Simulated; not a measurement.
## Two states of MgFeSF$_{5}$

```yaml
crystal:
  lattice:
    - [5.19431, 0.07236, -0.03265]
    - [-2.53449, 4.50530, -0.13215]
    - [-2.60531, 1.32515, 4.64016]
  atoms:
    - { symbol: F, position: [0.42083, 0.99136, 0.25494] }
    - { symbol: F, position: [0.00957, 0.18759, 0.23633] }
    - { symbol: F, position: [0.80831, 0.58356, 0.24032] }
    - { symbol: F, position: [0.59065, 0.02829, 0.75182] }
    - { symbol: S, position: [0.98577, 0.80768, 0.75702] }
    - { symbol: F, position: [0.18462, 0.42132, 0.74479] }
    - { symbol: Fe, position: [0.50008, 0.49443, 0.50039] }
    - { symbol: Mg, position: [0.00117, 0.98822, 0.99861] }
```

Method: PBE; PAW, plane waves to 420 eV, 4×4×4 (shifted by 0, 0, 0.5 steps) mesh, fermi-dirac occupations (width 0.1 eV), atoms fixed. The cell carries a charge of +1 e on a uniform background.

State A: S5 down, Fe7 up (collinear spin). State B: no moments (no spin polarisation).

Compare the two self-consistent states.

State A is lower by 271.9 meV an atom at zero smearing; in free energy at this smearing B lies +262.2 meV an atom from A.

```
state  free energy (meV/atom)  largest moment in a small sphere (μB)  net moment (μB/cell)           gap on mesh (eV)  pressure (GPa)  largest force (eV/Å)
    A                     0.0                                   3.85                  2.28  0.06 (under the smearing)             n/a                 12.04
    B                   262.2                                   0.00                  0.00  0.10 (under the smearing)             n/a                 13.37
```

Origin: a cell with a point defect, so it need not be a known compound. Caveats: semilocal functionals often miss the gap of such magnets; the k mesh is coarse if the cell is a metal; atoms or cell far from equilibrium; charged cell with a uniform background.

Time and hardware: of two timed runs behind this (inputs of 8 atoms), the shorter took 60 s of wall time and the longer 77 s, on one thread (processor not recorded). The program was a development build.
